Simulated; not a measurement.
An input:

```yaml
crystal:
  lattice:
    - [2.9970963124, 0.0, 0.0]
    - [-1.4985481562, 2.5955615441, 0.0]
    - [0.0, 0.0, 9.7603456713]
  atoms:
    - { symbol: Li, position: [1.0, 1.0, 0.0] }
    - { symbol: Li, position: [1.0, 1.0, 0.5] }
    - { symbol: Li, position: [0.3333333333, 0.6666666667, 0.25] }
    - { symbol: Li, position: [0.6666666667, 0.3333333333, 0.75] }
hamiltonian:
  xc: lda
  pseudopotentials:
    kind: paw
    paw:
      Li: "pseudopotentials/Li.paw"
basis:
  ecutwfc: 420
  fft_grid_basis: typed
kpoints:
  mp_grid: { grid: [14, 14, 4], shift: [0, 0, 0] }
magnetization:
  spin_polarized: false
scf:
  occupations: { method: fermi_dirac, width: 0.1 }
  lower_state_search: "off"
output:
  stress: true
```

Output

```
Warning: the record states the generating functional pbe (its physics header spells it `PBE`), which answers neither for hamiltonian.xc's functional nor for the lda family's — results may be inconsistent (PPs are generated against a specific XC)
Engine: dft, x86_64-unknown-linux-gnu
Pseudopotentials: kind: paw
Pseudopotential: Li, paw, valence charge 3, recommended cutoff 420 eV (normal) 
Functional definition: SPW92
  exchange = slater_x
  correlation = pw_c
Crystal: 4 atoms, lattice volume = 75.927 Å³
Basis set: ecut = 420 eV, 1425 PW (Γ)
Bands: 10, of which v1, the nominal top of the filled ones, is band 6 counted from 1 (5 counted from 0)
Symmetry: 24 space group operations
Space group: P63/mmc (ITA 194), of the structure as read, at distance tolerance 4.2e-5 Å
k-points: 72 of 784
Non-local potential: Li, projectors of the file, l = 0: 3, l = 1: 2, l = 2: 1
PAW form: soft (Blöchl's): semilocal exchange-correlation on the pseudo side does not see the compensation charge
PAW one-centre angular grid: Li, 110 points (default); XC on 64 Gauss nodes
Initial density: superposition of atomic densities (neutral atoms: chi_scale 0, normalization atom), corrected by the library's trained network
Initial wavefunctions: pseudopotential atomic-orbital guess
Functional: x = slater, c = lda
SCF iter   1: F=—  HF=-806.619866 eV  |F-HF|=—  |Δ(HF+E_count)|=         —  Δρ=4.61e-3  dr2=4.43e-3  ethr=1.77e-3  ⟨swp⟩=3.9  Hψ=3742  notcnv=0
SCF iter   2: F=—  HF=-806.604976 eV  |F-HF|=—  |Δ(HF+E_count)|=   1.49e-2  Δρ=2.06e-3  dr2=9.51e-4  ethr=3.69e-5  ⟨swp⟩=2.4  Hψ=1749  notcnv=0
SCF iter   3: F=—  HF=-806.602337 eV  |F-HF|=—  |Δ(HF+E_count)|=   2.64e-3  Δρ=1.56e-4  dr2=1.38e-5  ethr=7.93e-6  ⟨swp⟩=2.0  Hψ=1165  notcnv=0
SCF iter   4: F=—  HF=-806.602346 eV  |F-HF|=—  |Δ(HF+E_count)|=   9.12e-6  Δρ=4.99e-5  dr2=4.60e-6  ethr=1.15e-7  ⟨swp⟩=1.8  Hψ=836  notcnv=0
iter 5 did not close the SCF: its close was put off for the readings that it lacked (scf_convergence_deferred on its scf_iter line)
SCF iter   5: F=-806.602346 eV  HF=-806.602346 eV  |F-HF|=7.88e-10  |Δ(HF+E_count)|=   4.55e-7  Δρ=2.38e-6  dr2=6.14e-9  ethr=3.83e-8  ⟨swp⟩=1.8  Hψ=823  notcnv=0
SCF iter   6: F=-806.602346 eV  HF=-806.602346 eV  |F-HF|=2.89e-11  |Δ(HF+E_count)|=   1.21e-9  Δρ=4.01e-7  dr2=1.09e-10  ethr=5.12e-11  ⟨swp⟩=1.3  Hψ=1904  notcnv=0
SCF 1 converged in 6 iterations: F = -806.602346 eV  dr2 = 1.09e-10
SCF converged after 6 iterations
Free energy (F): -806.602346 eV
Harris-Foulkes:  -806.602346 eV  (|F-HF|=2.89e-11)
Internal energy: -806.540641 eV  (E = F + TS)
E sigma→0 (E₀):  -806.571493 eV
Entropy (-TS):   -0.061705 eV (-15.426 meV/atom)
Fermi energy:    1.097288 eV
--- Per-component energies (eV) ---
  E_band       = -355.948202
  E_kinetic    = 85.592957
  E_local      = -519.006401  (includes V_loc(G=0)·N_el)
  E_nonlocal   = -132.244087
  E_hartree    = 153.421084
  E_xc         = -39.776134
  E_vxc        = -51.833472  (∫ρ·V_xc dr)
  E_paw        = -73.892884  (= ΣΔE_a)
  E_vpaw       = -45.299192  (= ΣTr[D̂ρ^β])
  E_aug_tail   = 0.000022  (compensation charges beyond the density's cutoff)
  E_ewald      = -280.635199
  E_smearing   = -0.061705  (= −TS)
  E_closure    = -0.000000  (closes the sum)
  Σ components = -806.602346   (vs F -806.602346, Δ=0.00e0)
--- Stress (GPa, compression-positive) ---
       -0.021467       0.000000      -0.000000
        0.000000      -0.021467      -0.000000
       -0.000000      -0.000000       0.034691
  P = ⅓ Tr σ = -0.0027 GPa (-0.027 kbar)
```

Run time: the run behind this (4 atoms in its input) took 0.99 s of wall time on 2 threads of Intel Xeon Platinum 8488C (Sapphire Rapids). The host was shared, so the time is rough. The program was a development build.
